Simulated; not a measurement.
Ga2AsP as one 4-atom ordering (P-4m2) on the zincblende lattice, relaxed with r2SCAN in a PAW code: it is tetragonal, P-4m2 (No. 115); conventional cell a = 3.931 Å, c = 5.553 Å, 21.46 Å³ an atom. P is surrounded by 4 Ga at 2.38 Å; Ga is surrounded by 2 P at 2.38 Å and 2 As at 2.43 Å; As is surrounded by 4 Ga at 2.43 Å. The primitive cell holds 4 atoms in 85.83 Å³. The calculation is spin-unpolarised, and the structure need not be a phase that has been made.

Computed values: HSE06 (4×4×4) gives a least gap of 1.91 eV and a least direct gap of 1.97 eV. r2SCAN's ε∞ is 10.33.

Question: What is the density?

Answer: The cell holds 1 P, 2 Ga, 1 As: M = 1×30.974 + 2×69.723 + 1×74.922 = 245.34 u in V = 85.83 Å³. ρ = 1.66054 × M/V = 1.66054 × 245.34/85.83 = 4.747 g/cm³, for the static r2SCAN lattice.

Question: At what wavelength does absorption set in by HSE06, excitons left aside?

Answer: λ = 1239.84 eV nm/E: 649 nm for the least gap, where it needs phonons and is weak, and 629 nm for direct transitions. The direct edge lies in the visible range.

Question: What refractive index and reflectivity at normal incidence follow, below the gap and above the phonons?

Answer: n = √10.33 = 3.214; R = ((n − 1)/(n + 1))² = (2.214/4.214)² = 27.6 % a face.

Spin-orbit coupling is left out.

The meshes of the hybrids are coarse, so their gaps aren't converged to the digits shown.

Cost: 5 timed runs behind this (inputs of 4 atoms) needed 21 s to 5.2 min of wall time each (median 84 s), on 2 threads of Arm Neoverse N1. For example: r2SCAN relaxation, 84 s; HSE06 single point, 2.6 min. The times give a sense of scale, and aren't a controlled comparison. The hosts were shared, so the times are rough. The program was a development build.
